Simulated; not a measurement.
# Structures of Te₃Pd: which is lowest?

Plane-wave DFT with scalar-relativistic PAW potentials, cutoff 420 eV, Γ-centred meshes chosen by cell and gap, Gaussian smearing with energies taken to zero width. Every cell was relaxed (cell and atoms) in a run of its own, within the symmetry of its start. Functional: PBE.

Relaxed structures (starts from databases or built by putting these elements on another compound's sites):
A. P6_3/mmc, 8 atoms in the computed cell, a = 8.436 Å, c = 3.803 Å; sites (symmetry × multiplicity) Te mm2 × 6, Pd -6m2 × 2; start: built
B. Pm-3m, 4 atoms in the computed cell, a = 4.662 Å; sites (symmetry × multiplicity) Te 4/mm.m × 3, Pd m-3m × 1; start: built
C. P6/mmm, 4 atoms in the computed cell, a = 5.310 Å, c = 5.163 Å; sites (symmetry × multiplicity) Te -6m2 × 2 + 6/mmm × 1, Pd 6/mmm × 1; start: built

Question: Rank them by energy. Could pressure change the order?

Answer:
| structure | group | E − E(lowest) (meV/atom) | V (Å³/atom) | gap on mesh (eV) |
| --- | --- | --- | --- | --- |
| A | P6_3/mmc | 0.0 | 29.30 | 0.00 |
| C | P6/mmm | 297 | 31.52 | 0.00 |
| B | Pm-3m | 423 | 25.34 | 0.00 |

A is lowest, 297 meV/atom under C. B is denser by 3.96 Å³/atom, so pressure favours it: ΔE/ΔV, with ΔE in eV and 1 eV/Å³ = 160.2 GPa, gives about 17 GPa for equal enthalpy if both cells were rigid; at such pressures compression changes ΔV much, so this is a scale only. Other structures may lie lower than all of these, and vibrations aren't counted.

Spin-orbit coupling is left out, which matters for the bands of heavy elements.

Timing: 3 timed runs behind this (PBE cell relaxation; inputs of 4 to 8 atoms) needed 30 s to 4.8 min of wall time each, on one thread of AMD EPYC 7R43 (Zen 3). Launch command: `dft run input.yaml --threads 1 --pin off --max-ram 2560MiB --backend cpu --events-out ev --progress --plain --runs-dir out`. The hosts were shared, so the times are rough. The program was a development build.
